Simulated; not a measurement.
All numbers below come from DFT PBE, scalar-relativistic, plane waves, PAW, and for the lanthanide a 4f-in-core norm-conserving potential. Cutoff 660 eV, Γ-centred meshes of about 0.25 Å⁻¹ or finer for metals and 0.3 Å⁻¹ for insulators (2π included), Gaussian smearing. No spin polarisation.

These relaxed cells of NdZrS₂ all derive from the rock-salt structure, more or less distorted, and differ in how Nd and Zr are arranged on its sites.

Cell 1.

```
CELL_PARAMETERS angstrom
-2.75728 2.75728 5.46865
2.75728 -2.75728 5.46865
2.75728 2.75728 -5.46865
ATOMIC_POSITIONS crystal
Nd 0.50000 0.50000 0.00000
Nd 0.25000 0.75000 0.50000
Zr 0.00000 0.00000 0.00000
Zr 0.75000 0.25000 0.50000
S 0.75976 0.75976 0.00000
S 0.24024 0.24024 0.00000
S 0.99024 0.49024 0.50000
S 0.50976 0.00976 0.50000
```

Cell 2.

```
CELL_PARAMETERS angstrom
3.89735 0.00000 0.00000
0.00000 3.89735 0.00000
0.00000 0.00000 5.50095
ATOMIC_POSITIONS crystal
Nd 0.50000 0.50000 0.50000
Zr 0.00000 0.00000 0.00000
S 0.00000 0.00000 0.50000
S 0.50000 0.50000 0.00000
```

Cell 3.

```
CELL_PARAMETERS angstrom
1.93139 1.11509 6.36549
-1.93139 1.11509 6.36549
0.00000 -2.23018 6.36549
ATOMIC_POSITIONS crystal
Nd 0.50000 0.50000 0.50000
Zr 0.00000 0.00000 0.00000
S 0.74110 0.74110 0.74110
S 0.25890 0.25890 0.25890
```

Problem. Rank the orderings by energy per atom.

Solution. Cell 3 (R-3m) is lowest; cell 1 (I4_1/amd) lies 66 meV/atom higher and cell 2 (P4/mmm) lies 102 meV/atom higher. Cell 3, 20.6 Å³/atom, no gap on its mesh: Nd is surrounded by 6 S at 2.84 Å, 6 Nd at 3.86 Å and 6 Zr at 3.89 Å; around Zr lie 6 S at 2.64 Å, 6 Zr at 3.86 Å and 6 Nd at 3.89 Å; S has 3 Zr at 2.64 Å and 3 Nd at 2.84 Å. Cell 1, 20.8 Å³/atom, no gap on its mesh: Nd is surrounded by 6 S at 2.76–2.84 Å, 8 Zr at 3.88–3.90 Å and 4 Nd at 3.88 Å; Zr has 6 S at 2.63–2.76 Å, 4 Zr at 3.88 Å and 8 Nd at 3.88–3.90 Å; around S lie 3 Zr at 2.63–2.76 Å and 3 Nd at 2.76–2.84 Å. Cell 2, 20.9 Å³/atom, no gap on its mesh: Nd is surrounded by 6 S at 2.75–2.76 Å, 8 Zr at 3.89 Å and 4 Nd at 3.90 Å; Zr is surrounded by 6 S at 2.75–2.76 Å, 8 Nd at 3.89 Å and 4 Zr at 3.90 Å; around S on its first site lie 2 Zr at 2.75 Å and 4 Nd at 2.76 Å; S on its second site has 2 Nd at 2.75 Å and 4 Zr at 2.76 Å.

In P4/mmm, R-3m an odd number of valence electrons (the lanthanide is held trivalent, its 4f shell in the core) allows no gap without spin; another valence of the lanthanide, a larger cell or a magnetic state could open one. Trial moments fell under 0.15 μB along the way in I4_1/amd, P4/mmm and R-3m; another start might hold them. Cells relaxed within their symmetry can be saddle points. Other orderings may lie lower. Some candidate types were left out of the draw beforehand, so a known form may be missing.

The lanthanide is trivalent by construction, without f bands, f moments or other valences.

Wall time of the runs with 4 to 8 atoms in the input, where recorded: PBE single point (3 runs), 24 to 58 s each; PBE cell relaxation (4 runs), 2 to 4.9 min each. They ran on one thread of Arm Neoverse V1. Launch command: `dft run input.yaml --threads 1 --pin off --max-ram 2816MiB --backend cpu --events-out ev --progress --plain --runs-dir out`. Each time covers all that its run computed. The hosts were shared with other jobs. The program was a development build.
